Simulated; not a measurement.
# Ge started on a F site in rocksalt LiF, 64 atoms, charge 0

These are results of the unnamed code, DFT, HSE06, PAW, plane waves, not measurements.

Input file:

```yaml
crystal:
  lattice:
    - [8.015185, 0.000000, 0.000000]
    - [0.000000, 8.015185, 0.000000]
    - [0.000000, 0.000000, 8.015185]
  atoms:
    - { symbol: F, position: [0.249799, 0.999643, 0.999607] }
    - { symbol: F, position: [0.249801, 0.999665, 0.499425] }
    - { symbol: F, position: [0.249800, 0.499758, 0.999389] }
    - { symbol: F, position: [0.749820, 0.999671, 0.999617] }
    - { symbol: F, position: [0.749813, 0.999691, 0.499626] }
    - { symbol: F, position: [0.749819, 0.499672, 0.999560] }
    - { symbol: F, position: [0.749859, 0.499594, 0.499674] }
    - { symbol: F, position: [0.998558, 0.248443, 0.999483] }
    - { symbol: F, position: [0.989627, 0.239472, 0.499747] }
    - { symbol: F, position: [0.998910, 0.750526, 0.999126] }
    - { symbol: F, position: [0.990328, 0.759125, 0.498830] }
    - { symbol: F, position: [0.500668, 0.248825, 0.000041] }
    - { symbol: F, position: [0.509270, 0.240183, 0.500510] }
    - { symbol: F, position: [0.501088, 0.750927, 0.999678] }
    - { symbol: F, position: [0.510084, 0.759814, 0.499612] }
    - { symbol: F, position: [0.998456, 0.999642, 0.248363] }
    - { symbol: F, position: [0.999006, 0.999274, 0.750491] }
    - { symbol: F, position: [0.989782, 0.499664, 0.239171] }
    - { symbol: F, position: [0.990151, 0.498753, 0.758785] }
    - { symbol: F, position: [0.500696, 0.000078, 0.248735] }
    - { symbol: F, position: [0.501065, 0.999706, 0.750861] }
    - { symbol: F, position: [0.509584, 0.500583, 0.240340] }
    - { symbol: F, position: [0.509798, 0.499679, 0.759943] }
    - { symbol: F, position: [0.248774, 0.240089, 0.239775] }
    - { symbol: F, position: [0.249887, 0.239425, 0.759716] }
    - { symbol: F, position: [0.249663, 0.759853, 0.239287] }
    - { symbol: F, position: [0.250780, 0.759395, 0.759092] }
    - { symbol: F, position: [0.749449, 0.248804, 0.248765] }
    - { symbol: F, position: [0.749784, 0.248378, 0.750911] }
    - { symbol: F, position: [0.749879, 0.750911, 0.248406] }
    - { symbol: F, position: [0.750217, 0.750555, 0.750487] }
    - { symbol: Ge, position: [0.249888, 0.499656, 0.499245], spin: 0.143 }
    - { symbol: Li, position: [0.997517, 0.999489, 0.999414] }
    - { symbol: Li, position: [0.990707, 0.999412, 0.499455] }
    - { symbol: Li, position: [0.990690, 0.499470, 0.998922] }
    - { symbol: Li, position: [0.965218, 0.498885, 0.499877], spin: 0.143 }
    - { symbol: Li, position: [0.502105, 0.999877, 0.999837] }
    - { symbol: Li, position: [0.508877, 0.999938, 0.499714] }
    - { symbol: Li, position: [0.508877, 0.499882, 0.000134] }
    - { symbol: Li, position: [0.534525, 0.500868, 0.499495], spin: 0.143 }
    - { symbol: Li, position: [0.249648, 0.240539, 0.999777] }
    - { symbol: Li, position: [0.248871, 0.215051, 0.501046], spin: 0.143 }
    - { symbol: Li, position: [0.250020, 0.758704, 0.999321] }
    - { symbol: Li, position: [0.250614, 0.784277, 0.499803], spin: 0.143 }
    - { symbol: Li, position: [0.749564, 0.247402, 0.999866] }
    - { symbol: Li, position: [0.749492, 0.240657, 0.499768] }
    - { symbol: Li, position: [0.749980, 0.751943, 0.999469] }
    - { symbol: Li, position: [0.750089, 0.758774, 0.499402] }
    - { symbol: Li, position: [0.249586, 0.999879, 0.240661] }
    - { symbol: Li, position: [0.250100, 0.999419, 0.758835] }
    - { symbol: Li, position: [0.247503, 0.500074, 0.214730], spin: 0.143 }
    - { symbol: Li, position: [0.252031, 0.498801, 0.783980], spin: 0.143 }
    - { symbol: Li, position: [0.749548, 0.999847, 0.247336] }
    - { symbol: Li, position: [0.750007, 0.999462, 0.751891] }
    - { symbol: Li, position: [0.749792, 0.499858, 0.240510] }
    - { symbol: Li, position: [0.749788, 0.499485, 0.758641] }
    - { symbol: Li, position: [0.999590, 0.249675, 0.249791] }
    - { symbol: Li, position: [0.999715, 0.249454, 0.749650] }
    - { symbol: Li, position: [0.999886, 0.749651, 0.249447] }
    - { symbol: Li, position: [0.000730, 0.748724, 0.748850] }
    - { symbol: Li, position: [0.498679, 0.250654, 0.250558] }
    - { symbol: Li, position: [0.500065, 0.249677, 0.749777] }
    - { symbol: Li, position: [0.499517, 0.749821, 0.249629] }
    - { symbol: Li, position: [0.500208, 0.749675, 0.749592] }
  symmetry: { detect: false }
kpoints:
  mp_grid: { grid: [1, 1, 1], shift: [0.25, 0.25, 0.25] }
hamiltonian:
  xc: hse06
magnetization:
  spin_polarized: true
  initial_magnetization: 1
  spin_locking: { lock_magnetization: hard }
scf:
  occupations: { method: fermi_dirac, width: 0.01 }
output:
  forces: true
  eigenvalues: true
  populations: true
  eigenstates: { kpoints: [[0.25, 0.25, 0.25]], e_range: [-6.0, 6.0], localisation: true }
```

Launch command:

```sh
dft run in.yaml --threads 8 --pin off --max-ram 118750MiB --runs-dir r --events-out ev --progress --plain --backend cuda --devices 0, --max-vram 170GiB
```

The program printed, less machine lines and repeats, with […] for rows cut from tables:

```
Pseudopotentials: kind: paw
Functional definition: HSE06
  parameter a = 0.25
  parameter omega = 0.11/bohr
  exchange = pbe_x - a*pbe_x_sr(omega) + a*exact_x_sr(omega)
  correlation = pbe_c
Crystal: 64 atoms, lattice volume = 514.921 Å³
Basis set: ecut = 420 eV, 10059 PW (Γ), exchange–correlation on 108×108×108 points (8 copies of the dense FFT grid, shifted against one another)
Bands: 228, of which v1, the nominal top of the filled ones, is band 164 counted from 1 (163 counted from 0)
Symmetry: 1 space group operations
k-points: 1
Non-local potential: F, projectors of the file, l = 0: 2, l = 1: 2, l = 2: 1
Non-local potential: Ge, projectors of the file, l = 0: 2, l = 1: 2, l = 2: 3, l = 3: 1
Non-local potential: Li, projectors of the file, l = 0: 3, l = 1: 2, l = 2: 1
PAW form: soft (Blöchl's): semilocal exchange-correlation on the pseudo side does not see the compensation charge
PAW frozen core: F, regenerated for the run's functional, and the local potential with it (the file was generated under x = pbe(κ = 0.804, μ = 0.2195149727645171), c = pbe(β = 0.06672455060314922))
PAW frozen core: Ge, regenerated for the run's functional, and the local potential with it (the file was generated under x = pbe(κ = 0.804, μ = 0.2195149727645171), c = pbe(β = 0.06672455060314922))
PAW one-centre angular grid: F, 110 points (default); XC on 64 Gauss nodes
PAW one-centre angular grid: Ge, 590 points (default); XC on 64 Gauss nodes
PAW one-centre angular grid: Li, 110 points (default); XC on 96 Gauss nodes
Initial density: superposition of atomic densities (chi_scale 0.1, normalization cell, long waves 27 % of neutral atoms (reshape's long-wave potential 1.27 eV rms, cloud 1.85 Å wide))
Starting moments: Σ|m| = 1.002 μB on 64 of 64 sites
Initial wavefunctions: pseudopotential atomic-orbital guess
Functional: x = pbe(κ = 0.804, μ = 0.2195149727645171), c = pbe(β = 0.06672455060314922), warm-up for x = pbe(κ = 0.804, μ = 0.2195149727645171) + 0.25 (exact − pbe) at short range (hse, ω = 0.20786987370883472 Å⁻¹), c = pbe(β = 0.06672455060314922); HSE06 as pw.x's `hse` composes it (authors' and Libxc's form: `xc: wpbeh`)
iter 1 solved again at ethr=3.83e-2 eV; its pass at ethr=1.00e-1 eV (dr2=1.25e2 eV) is discarded
SCF iter   1: F=—  HF=-36010.765430 eV  |F-HF|=—  |Δ(HF+E_count)|=         —  Δρ=6.00e-2 (↑4.69e-2 ↓6.00e-2)  dr2=1.26e2  dr2_m=5.12e-1  M=1.000 μB ∫|m|=1.009 μB  β_m=0.30  ethr=3.83e-2  ⟨swp⟩=2.0  Hψ=2423  notcnv=0
preconditioner: auto → Kerker (q_TF=auto, 2.529 Å⁻¹)  [metal: Δε(μ)=0.004 eV  Ē_g=18.784 eV  σ=0.010 eV  W_gap=0.09  n_scr=146 (ndim 8)  ℏωp=26.0 eV  f_vac=0.000  D(μ)=52.21/eV (n_scr^D=690)]
spin=Collinear: Kerker preconditioning applied to the charge; magnetization (m = ρ↑ − ρ↓) channel mixes plain (no charge-response kernel on spin).
SCF iter   2: F=—  HF=-36000.591631 eV  |F-HF|=—  |Δ(HF+E_count)|=    1.02e1  Δρ=3.48e-2 (↑2.98e-2 ↓3.48e-2)  dr2=3.35e1  dr2_m=2.32e-1  M=1.000 μB ∫|m|=1.026 μB  β_m=0.36  ethr=3.83e-2  ⟨swp⟩=2.0  Hψ=912  notcnv=0
preconditioner: auto → none  [insulator: Δε(μ)=0.026 eV  Ē_g=19.247 eV  σ=0.010 eV  W_gap=0.58  n_scr=146 (ndim 8)  ℏωp=26.0 eV  f_vac=0.000  D(μ)=34.37/eV (n_scr^D=364)]
SCF iter   3: F=—  HF=-35996.097884 eV  |F-HF|=—  |Δ(HF+E_count)|=    4.49e0  Δρ=2.53e-2 (↑2.46e-2 ↓2.53e-2)  dr2=1.18e1  dr2_m=9.51e-2  M=1.000 μB ∫|m|=1.038 μB  β_m=0.36  ethr=1.03e-2  ⟨swp⟩=8.0  Hψ=1169  notcnv=0  defer=4
SCF iter   4: F=—  HF=-35994.146210 eV  |F-HF|=—  |Δ(HF+E_count)|=    1.95e0  Δρ=1.24e-2 (↑1.21e-2 ↓1.24e-2)  dr2=4.43e0  dr2_m=4.89e-2  M=1.000 μB ∫|m|=1.174 μB  β_m=0.39  ethr=3.61e-3  ⟨swp⟩=5.5  Hψ=967  notcnv=0  defer=1
SCF iter   5: F=—  HF=-35993.889106 eV  |F-HF|=—  |Δ(HF+E_count)|=   2.57e-1  Δρ=1.04e-2 (↑9.88e-3 ↓1.04e-2)  dr2=3.29e0  dr2_m=2.13e-2  M=1.000 μB ∫|m|=1.254 μB  β_m=0.34  ethr=1.35e-3  ⟨swp⟩=8.0  Hψ=1122  notcnv=0  defer=3
SCF iter   6: F=—  HF=-35993.398931 eV  |F-HF|=—  |Δ(HF+E_count)|=   4.90e-1  Δρ=6.24e-3 (↑6.24e-3 ↓6.13e-3)  dr2=6.19e-1  dr2_m=1.12e-1  M=1.000 μB ∫|m|=1.883 μB  β_m=0.67  ethr=1.01e-3  ⟨swp⟩=5.0  Hψ=1028  notcnv=0
SCF iter   7: F=—  HF=-35993.561267 eV  |F-HF|=—  |Δ(HF+E_count)|=   1.62e-1  Δρ=2.52e-3 (↑2.36e-3 ↓2.52e-3)  dr2=9.76e-2  dr2_m=2.25e-3  M=1.000 μB ∫|m|=2.066 μB  β_m=0.66  ethr=1.89e-4  ⟨swp⟩=8.5  Hψ=1281  notcnv=0  defer=2
SCF iter   8: F=—  HF=-35993.547205 eV  |F-HF|=—  |Δ(HF+E_count)|=   1.41e-2  Δρ=1.79e-3 (↑1.66e-3 ↓1.79e-3)  dr2=5.22e-2  dr2_m=1.32e-3  M=1.000 μB ∫|m|=2.072 μB  β_m=0.55  ethr=2.99e-5  ⟨swp⟩=9.0  Hψ=1297  notcnv=0  defer=2
SCF iter   9: F=—  HF=-35993.533785 eV  |F-HF|=—  |Δ(HF+E_count)|=   1.34e-2  Δρ=9.51e-4 (↑9.51e-4 ↓8.45e-4)  dr2=1.42e-2  dr2_m=1.36e-3  M=1.000 μB ∫|m|=2.075 μB  β_m=0.77  ethr=1.60e-5  ⟨swp⟩=7.5  Hψ=1112  notcnv=0
SCF iter  10: F=—  HF=-35993.531948 eV  |F-HF|=—  |Δ(HF+E_count)|=   1.84e-3  Δρ=6.79e-4 (↑6.79e-4 ↓4.24e-4)  dr2=3.74e-3  dr2_m=7.43e-4  M=1.000 μB ∫|m|=2.071 μB  β_m=0.73  ethr=4.35e-6  ⟨swp⟩=8.5  Hψ=1251  notcnv=0
[…]
SCF 1 stopped early in 16 iterations: F = -35993.536032 eV  dr2 = 3.04e-5
  greatest PAW one-centre occupation: 1.000 electrons in one spin orbital (limit 2), on the Li atom at site 39 (counted from 0), in its partial waves of l = 0
Initial density: handed on by an earlier stage of this run
Starting moments: Σ|m| = 1.002 μB on 64 of 64 sites; this step starts from the density that it was given
Initial wavefunctions: those handed on with the density
Functional: x = pbe(κ = 0.804, μ = 0.2195149727645171) + 0.25 (exact − pbe) at short range (hse, ω = 0.20786987370883472 Å⁻¹), c = pbe(β = 0.06672455060314922); HSE06 as pw.x's `hse` composes it (authors' and Libxc's form: `xc: wpbeh`)
Exchange kernel: α = 0.2500, screened, ω = 0.2079 Å⁻¹, Wigner–Seitz truncation, v(0) = 779.7811 eV·Å³, q-mesh 1×1×1, nearest image of the exchange supercell L = 8.02 Å, pair-density grid 40×40×40, without the augmentation charges, whose exchange is taken in its separable form (sized by the pseudopotential files, 54×54×54 at the most)
Frozen-core exchange: fock
[…]
preconditioner: auto → none  [insulator: Δε(μ)=2.224 eV  Ē_g=17.999 eV  σ=0.010 eV  W_gap=1.00  n_scr=146 (ndim 8)  ℏωp=22.6 eV  f_vac=0.000  D(μ)=0.00/eV (n_scr^D=0)]
hybrid outer 1: dexx = +9.024e-2 eV, tail = 3.10e-4 eV
preconditioner: auto → none  [insulator: Δε(μ)=2.329 eV  Ē_g=17.932 eV  σ=0.010 eV  W_gap=1.00  n_scr=146 (ndim 8)  ℏωp=22.6 eV  f_vac=0.000  D(μ)=0.00/eV (n_scr^D=0)]
hybrid outer 2: dexx = +3.561e-2 eV, tail = 2.33e-3 eV, Δε = 9.05e-3 eV (about 1.20e-2 eV left of the loop's levels), ΔF = 1.01e-2 eV/Å (tail 1.70e-1)
preconditioner: auto → none  [insulator: Δε(μ)=2.339 eV  Ē_g=17.931 eV  σ=0.010 eV  W_gap=1.00  n_scr=146 (ndim 8)  ℏωp=22.6 eV  f_vac=0.000  D(μ)=0.00/eV (n_scr^D=0)]
[…]
SCF iter   5: F=—  HF=-35993.190075 eV  |F-HF|=—  |Δ(HF+E_count)|=   3.82e-8  Δρ=1.05e-6 (↑9.41e-7 ↓1.05e-6)  dr2=4.88e-9  dr2_m=4.60e-9  M=1.000 μB ∫|m|=2.103 μB  β_m=0.85  ethr=4.40e-12 (applied; sched 2.73e-12)  ⟨swp⟩=6.5  Hψ=902  notcnv=0  defer=4
SCF iter   6: F=—  HF=-35993.190075 eV  |F-HF|=—  |Δ(HF+E_count)|=   3.11e-8  Δρ=8.99e-7 (↑8.99e-7 ↓8.10e-7)  dr2=5.55e-9  dr2_m=3.36e-9  M=1.000 μB ∫|m|=2.103 μB  β_m=0.92  ethr=3.97e-12 (applied; sched 1.00e-12)  ⟨swp⟩=4.0  Hψ=822  notcnv=0
SCF iter   7: F=—  HF=-35993.190075 eV  |F-HF|=—  |Δ(HF+E_count)|=   2.50e-8  Δρ=8.05e-7 (↑8.05e-7 ↓7.79e-7)  dr2=5.79e-9  dr2_m=2.83e-9  M=1.000 μB ∫|m|=2.103 μB  β_m=0.96  ethr=3.94e-12 (applied; sched 1.00e-12)  ⟨swp⟩=5.0  Hψ=813  notcnv=0
SCF iter   8: F=—  HF=-35993.190075 eV  |F-HF|=—  |Δ(HF+E_count)|=   5.92e-8  Δρ=8.39e-7 (↑6.06e-7 ↓8.39e-7)  dr2=5.60e-9  dr2_m=2.34e-9  M=1.000 μB ∫|m|=2.103 μB  β_m=0.98  ethr=4.27e-12 (applied; sched 1.00e-12)  ⟨swp⟩=5.0  Hψ=882  notcnv=0
SCF iter   9: F=—  HF=-35993.190075 eV  |F-HF|=—  |Δ(HF+E_count)|=   1.70e-7  Δρ=7.03e-7 (↑5.12e-7 ↓7.03e-7)  dr2=4.24e-9  dr2_m=1.38e-9  M=1.000 μB ∫|m|=2.103 μB  β_m=0.99  ethr=5.19e-12 (applied; sched 1.00e-12)  ⟨swp⟩=5.5  Hψ=1074  notcnv=0
SCF iter  10: F=—  HF=-35993.190075 eV  |F-HF|=—  |Δ(HF+E_count)|=   2.23e-7  Δρ=6.51e-7 (↑6.32e-7 ↓6.51e-7)  dr2=5.31e-9  dr2_m=2.09e-11  M=1.000 μB ∫|m|=2.103 μB  β_m=0.78  ethr=6.12e-12 (applied; sched 1.00e-12)  ⟨swp⟩=5.0  Hψ=1269  notcnv=0
SCF iter  11: F=-35993.190075 eV  HF=-35993.190075 eV  |F-HF|=1.60e-10  |Δ(HF+E_count)|=   1.09e-9  Δρ=1.37e-7 (↑1.37e-7 ↓1.30e-7)  dr2=2.13e-10  dr2_m=7.75e-12  M=1.000 μB ∫|m|=2.103 μB  ethr=4.43e-12 (applied; sched 1.00e-12)  ⟨swp⟩=4.0  Hψ=903  notcnv=0
SCF 4 converged in 11 iterations: F = -35993.190075 eV  dr2 = 2.13e-10
  Residual-converged pass: ⟨swp⟩=3.0  Hψ=862  notcnv=0  max |occ|·‖R‖ = 2.3e-7 eV (tolerance 2.7e-7 eV)  dr2=2.33e-10  dr2_m=7.68e-12  dr2_onsite=1.99e-11  max |Δocc| = 0.0e0
hybrid outer 3: dexx = +2.382e-4 eV, tail = 6.43e-5 eV, Δε = 5.07e-3 eV (about 3.79e-3 eV left of the loop's levels), ΔF = 7.75e-4 eV/Å (tail 1.31e-3)
SCF iter   1: F=—  HF=-35993.190076 eV  |F-HF|=—  |Δ(HF+E_count)|=         —  Δρ=2.86e-7 (↑2.86e-7 ↓2.62e-7)  dr2=1.53e-9  dr2_m=2.21e-10  M=1.000 μB ∫|m|=2.103 μB  β_m=0.30  ethr=1.85e-10  ⟨swp⟩=11.5  Hψ=1148  notcnv=0
SCF iter   2: F=—  HF=-35993.190076 eV  |F-HF|=—  |Δ(HF+E_count)|=  7.79e-10  Δρ=1.95e-7 (↑1.95e-7 ↓1.77e-7)  dr2=4.70e-11  dr2_m=1.42e-10  M=1.000 μB ∫|m|=2.103 μB  β_m=0.31  ethr=3.78e-12 (applied; sched 1.00e-12)  ⟨swp⟩=3.0  Hψ=787  notcnv=0
SCF iter   3: F=-35993.190076 eV  HF=-35993.190076 eV  |F-HF|=5.82e-11  |Δ(HF+E_count)|=  1.16e-10  Δρ=1.30e-7 (↑1.30e-7 ↓1.23e-7)  dr2=1.25e-11  dr2_m=6.74e-11  M=1.000 μB ∫|m|=2.103 μB  ethr=3.80e-12 (applied; sched 1.00e-12)  ⟨swp⟩=4.0  Hψ=788  notcnv=0
SCF 5 converged in 3 iterations: F = -35993.190076 eV  dr2 = 1.25e-11
  Residual-converged pass: ⟨swp⟩=3.0  Hψ=758  notcnv=0  max |occ|·‖R‖ = 2.7e-7 eV (tolerance 2.7e-7 eV)  dr2=1.22e-11  dr2_m=6.78e-11  dr2_onsite=3.01e-11  max |Δocc| = 0.0e0
hybrid outer 4: dexx = +2.211e-9 eV, tail = 4.66e-9 eV, Δε = 2.17e-5 eV (about 3.49e-5 eV left of the loop's levels), ΔF = 1.97e-5 eV/Å (tail 2.76e-5)
at 1 of the mixer's solves, all of them in the SCFs whose states led to this one, it left a direction of its history that read negative out of its fit and stepped the other way along it
NSCF: frozen V_eff on 1 k-points
this state was not tested for a lower state beside it, because the functional holds exact exchange (a hybrid, or Hartree-Fock), whose exchange loop this test does not read (fock_operator); the stability check (scf.self_checks: high) cannot read this state: a pseudopotential is PAW: the check reads norm-conserving sets alone
hybrid SCF converged: 4 outer / 37 inner (+16 warm-up), last move |dexx| = 2.21e-9 eV, tail = 4.66e-9 eV
Magnetization: 1.0000 μB (164.0000 up, 163.0000 down)
Absolute magnetization: 2.1175 μB (∫|ρ↑−ρ↓|, with the PAW one-centre terms)
Spin contamination: 1.0140 ħ² per cell (⟨S²⟩ above its minimum at these occupations)
Per-site moments (μB) at R_I (Å): [(0.0011764096655519714, 0.7960567172324904), (0.0003666062176087302, 0.7121357197000543), (0.00036738479108460863, 0.7120154254801075), (-2.05841650021136e-7, 0.8189521236637429), (-5.044261216321871e-5, 0.7964598496968524), (-3.992107261558964e-5, 0.7963861444192295), (-0.00036991742662178124, 0.711963718118992), (0.00011046993661404915, 0.8231148287384357), (-0
Free energy (F): -35993.190076 eV
Harris-Foulkes:  -35993.190076 eV  (|F-HF|=5.82e-11)
Internal energy: -35993.190076 eV  (E = F + TS)
E sigma→0 (E₀):  -35993.190076 eV
Fermi energy:    6.784196 (↑ 6.660727, ↓ 6.937309) eV
--- Per-component energies (eV) ---
  E_band       = -4572.430289
  E_kinetic    = 7368.456177
  E_local      = -21987.678993  (includes V_loc(G=0)·N_el)
  E_nonlocal   = 1595.858973
  E_hartree    = 7919.491271
  E_xc         = -2361.953424
  E_vxc        = -2978.796223  (∫ρ·V_xc dr)
  E_exx        = -1258.260464  (= α·E_x^exact, valence–valence)
  E_paw        = -8247.465621  (= ΣΔE_a)
  E_vpaw       = -1892.797200  (= ΣTr[D̂ρ^β])
  E_aug_tail   = 0.065472  (compensation charges beyond the density's cutoff)
  E_ewald      = -19020.401959
  E_core_change = -1.301508  (= ΣΔE_core)
  E_smearing   = -0.000000  (= −TS)
  E_closure    = -0.000000  (closes the sum)
  Σ components = -35993.190076   (vs F -35993.190076, Δ=7.28e-12)
--- Forces (eV/Å), atoms counted from 1 ---
  atom   1  F      0.00151608     0.00058693    -0.00166849
  atom   2  F      0.00148770     0.00033653     0.00360668
  atom   3  F      0.00177376    -0.00133352    -0.00076700
  atom   4  F     -0.00181930    -0.00003250    -0.00157294
  atom   5  F     -0.00111716    -0.00045988     0.00136627
  atom   6  F     -0.00174245    -0.00004674    -0.00122777
  atom   7  F     -0.00084640     0.00125009     0.00024358
  atom   8  F     -0.00156796     0.00326556    -0.00188868
  atom   9  F      0.01084716     0.00453688     0.00341168
  atom  10  F     -0.00042502    -0.00407354    -0.00336455
  atom  11  F      0.00878824    -0.00315020     0.02812342
  atom  12  F      0.00067742     0.00407020    -0.00059157
  atom  13  F     -0.00791632     0.00206683    -0.02469392
  atom  14  F      0.00052029    -0.00377993    -0.00159842
  atom  15  F     -0.01174938    -0.00352661    -0.00070015
  atom  16  F      0.00036911     0.00014246     0.00386411
  atom  17  F     -0.00152122    -0.00106148    -0.00419740
  atom  18  F      0.01124160     0.00135213     0.00182409
  atom  19  F      0.00702332     0.02579116    -0.00435163
  atom  20  F     -0.00071493     0.00019003     0.00380096
  atom  21  F      0.00136625    -0.00052786    -0.00370829
  atom  22  F     -0.00941954    -0.02564458     0.00126695
  atom  23  F     -0.00947418    -0.00166292    -0.00295983
  atom  24  F      0.02706196    -0.03071351    -0.03061567
  atom  25  F      0.00209686    -0.01453903     0.01427749
  atom  26  F      0.00159580     0.01444383    -0.01530971
  atom  27  F     -0.02364595     0.03067450     0.03083163
  atom  28  F     -0.00226601     0.00326188     0.00246550
  atom  29  F     -0.00256760     0.00384205    -0.00336352
  atom  30  F     -0.00125793    -0.00310373     0.00195860
  atom  31  F     -0.00123055    -0.00379053    -0.00272449
  atom  32  Ge    -0.00046591     0.00051221     0.00104948
  atom  33  Li    -0.00800950     0.00003159     0.00202460
  atom  34  Li    -0.02239729    -0.00014246    -0.00220753
  atom  35  Li    -0.02165655    -0.00026007     0.00224377
  atom  36  Li    -0.17024555    -0.00738093    -0.00538311
  atom  37  Li     0.00789751    -0.00031116     0.00175612
  atom  38  Li     0.02290900     0.00004699    -0.00144419
  atom  39  Li     0.02289854     0.00021829     0.00200286
  atom  40  Li     0.16883532     0.00651280     0.00647751
  atom  41  Li    -0.00209316    -0.02680069     0.00204975
  atom  42  Li    -0.00735061    -0.12260180    -0.00012109
  atom  43  Li    -0.00125669     0.02642439     0.00093652
  atom  44  Li     0.00554584     0.12203148    -0.00283840
  atom  45  Li     0.00218308    -0.01189368     0.00106603
  atom  46  Li     0.00194055    -0.02355750    -0.00113363
  atom  47  Li     0.00135152     0.01177077     0.00199175
  atom  48  Li     0.00194359     0.02383998    -0.00180846
  atom  49  Li    -0.00176913     0.00114290    -0.02626033
  atom  50  Li    -0.00165185     0.00019039     0.02677371
  atom  51  Li    -0.00833071     0.00182961    -0.12114753
  atom  52  Li     0.00541964    -0.00035160     0.12110680
  atom  53  Li     0.00189791    -0.00024181    -0.01130061
  atom  54  Li     0.00127431     0.00041848     0.01128388
  atom  55  Li     0.00246177     0.00014303    -0.02237609
  atom  56  Li     0.00172342    -0.00050357     0.02354273
  atom  57  Li    -0.01315277    -0.01913287    -0.01991232
  atom  58  Li    -0.01438667    -0.01883691     0.01987091
  atom  59  Li    -0.01599493     0.01956339    -0.01798162
  atom  60  Li    -0.02317462     0.02865514     0.02749114
  atom  61  Li     0.02364627    -0.02832168    -0.02755901
  atom  62  Li     0.01396757    -0.01959777     0.01793404
  atom  63  Li     0.01641292     0.01875467    -0.01923330
  atom  64  Li     0.01212913     0.01879288     0.01852150
  max |Σ_I F_I| component: 8.47e-4 eV/Å
--- Band table (eV) ---
  k-point 0 ↑: bands = ["-43.2118", "-43.2076", "-43.2019", "-43.1976", "-43.1136", "-43.1010", "-43.0900", "-43.0861", "-43.0854", "-43.0783", "-43.0743", "-43.0671", "-43.0633", "-43.0626", "-43.0615", "-43.0591", "-43.0571", "-43.0547", "-43.0537", "-43.0521", "-43.0430", "-43.0419", "-43.0407", "-43.0396", "-43.0382", "-43.0367", "-43.0355", "-43.0316", "-43.0301", "-43.0273", "-43.0263", "-43 …
  k-point 0 ↓: bands = ["-43.1840", "-43.1739", "-43.1378", "-43.1321", "-43.1231", "-43.1191", "-43.1042", "-43.0890", "-43.0847", "-43.0782", "-43.0757", "-43.0669", "-43.0633", "-43.0623", "-43.0613", "-43.0592", "-43.0580", "-43.0552", "-43.0540", "-43.0518", "-43.0430", "-43.0419", "-43.0407", "-43.0399", "-43.0384", "-43.0362", "-43.0356", "-43.0305", "-43.0289", "-43.0275", "-43.0260", "-43 …
--- Löwdin populations: 64 sites ---
  site symbol       q [e]    m [muB]
     0      F      7.7468     0.0008
     1      F      7.7447     0.0001
[…]
    62     Li      2.2050     0.0004
    63     Li      2.2050     0.0004
  spilling = 0.005038 (of n_electrons = 327.000000)
```

Absolute energies hang on the potentials; compare differences alone.

The atoms are those of an earlier PBEsol relaxation. One k point and one spin start were run, so the state needn't be the lowest, and an added charge can sit in a band of the host.

Time: 16 s of wall time on one NVIDIA GB200 with 8 processor threads, on a host shared with other runs; peak host memory 2.5 GiB.
